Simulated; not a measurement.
The calculation used DFT PBE, scalar-relativistic, plane waves, PAW. All cells share a 420 eV cutoff and Γ-centred k meshes spaced at most about 0.3 Å⁻¹ (about 0.25 or finer for metals, 2π included). No spin polarisation.

All energies are static (0 K, no zero-point motion).

Two relaxed structures of NbMo3S8:

A. Space group P-6m2 (No. 187), hexagonal, a = 3.226 Å, c = 28.435 Å. Nb has 6 S at 2.46 Å; Mo on a site of symmetry 3m is surrounded by 6 S at 2.42 Å; Mo on a site of symmetry -6m2 is surrounded by 6 S at 2.42 Å; S on its first site has 3 Nb at 2.46 Å; S on its second site is surrounded by 3 Mo at 2.42 Å; 2 more sites not described.

B. Space group P-3m1 (No. 164), trigonal, a = 3.256 Å, c = 26.556 Å. Nb is surrounded by 6 S at 2.46 Å; Mo on a site of symmetry -3m has 6 S at 2.44 Å; Mo on a site of symmetry 3m is surrounded by 6 S at 2.44 Å; around S on its first site lie 3 Mo at 2.44 Å; S on its second site has 3 Mo at 2.44 Å; 2 more sites not described.

Question: Which would you expect to be lower, and how large is the difference?

Answer: A is lower, by 217 meV/atom. A has Nb and Mo ordered on 2H molybdenite sites, space group P-6m2 (No. 187), 21.4 Å³/atom and no gap on its mesh; B has space group P-3m1 (No. 164), 20.3 Å³/atom and no gap. Both come from invented guesses. Shaken at random and relaxed again, A came back. Checks on A: no imaginary mode at Γ (other wave vectors untested). Checks on B: imaginary modes on a 3×3×1 q mesh (to 195i cm⁻¹).

Weakly bound directions are ill-defined at this level, which has no dispersion term (P-6m2, P-3m1), and this can change margins and order among such cells. In P-6m2, P-3m1 an odd number of electrons in the primitive cell allows no gap without spin; a larger cell or a magnetic state could open one. Cells without such a test can be saddle points.

The lower energy of A fits the familiar preference of d¹ and d² layered disulfides for trigonal-prismatic metal sites. The prismatic ligand field splits off a low-lying band of mainly dz² character, which Mo(IV) fills and Nb(IV) half fills. In octahedral coordination, which symmetry requires for at least one Mo site in B, the same electrons only partly occupy the t2g-derived bands. This probably accounts for most of the 217 meV/atom, though differences in interlayer attraction may also contribute.

Replacing one Mo in four by Nb removes one electron per formula unit, so A is best viewed as heavily hole-doped MoS2, and its missing gap is what band filling would suggest. The imaginary modes of B recall the metal–metal clustering of octahedral MoS2. Following them should lower its energy, so the margin applies to undistorted B and would shrink for a distorted descendant. The comparison doesn't show whether Nb prefers to gather in its own layer or to mix with Mo within layers.
